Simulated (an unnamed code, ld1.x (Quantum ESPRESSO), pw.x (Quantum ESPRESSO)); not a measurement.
Equation-of-state test of one TM potential (Ru)

| Quantity | Value |
| --- | --- |
| Element | Ru |
| Generator | ld1.x (Quantum ESPRESSO) 7.5 |
| Type | norm-conserving Troullier–Martins (Kleinman–Bylander form) |
| Functional | PBE |
| Relativity | scalar-relativistic |
| Frozen core | [Kr] |
| Valence charge | 8 |
| Reference configuration | 4d7 5s0.5 5p0 (charge +0.5) |
| Partial waves | 5p (bound, empty): rc 2.80 bohr; 4d (bound): rc 1.60 bohr; 5s (bound): rc 2.90 bohr |
| Local potential | the s channel |
| Core correction | a·sin(br)/r model core inside 1.10 bohr |

Crystal test: bcc Ru in pw.x 7.5, no spin, 15³ k-points, Fermi–Dirac smearing 0.01 Ry, cutoffs 85/340 Ry. The reference is all-electron LAPW (unnamed code) with the same functional, mesh and smearing; V0 and B0 come from Birch–Murnaghan fits to the pressures at five volumes. Errors are pseudo minus all-electron; Δ is the rms difference of the E(V) curves that follow from these fits, minima aligned, over ±6 % about the mean V0. Mesh and smearing are coarse, so the numbers serve the comparison and aren't converged zero-temperature values; the lattice is a test structure that the element need not adopt.

```
V (Å³/atom)  P all-electron (GPa)  P pseudo (GPa)
     13.482                 18.03           36.38
     13.837                  9.23           25.77
     14.192                  1.63           16.58
     14.547                 -4.93            8.61
     14.902                -10.59            1.70
```

All-electron: a0 = 3.056 Å (V0 = 14.28 Å³/atom), B0 = 274.2 GPa.

Pseudopotential: mean pressure error (GPa): +15.14. The pressure does not cross zero within the volumes sampled, so no fit is given. The largest radius (2.90 bohr) exceeds half the bond length (2.50 bohr), so the spheres overlap, which is one possible source of error among others. This is a poor potential for the solid.

At the middle volume, how do free energy and pressure move when the wave cutoff is lowered (ecutrho kept at four times it)?

```tsv
cutoff (Ry)	shift of F (meV/atom)	shift of P (GPa)
38	+1759.5	-89.13
51	+116.2	-10.36
68	+1.9	+0.13
```

The run at the middle volume (120 k-points, 8 iterations) took about 18 s on one core of a shared host (Neoverse-V1, 32 threads, 247 GiB, load 14).
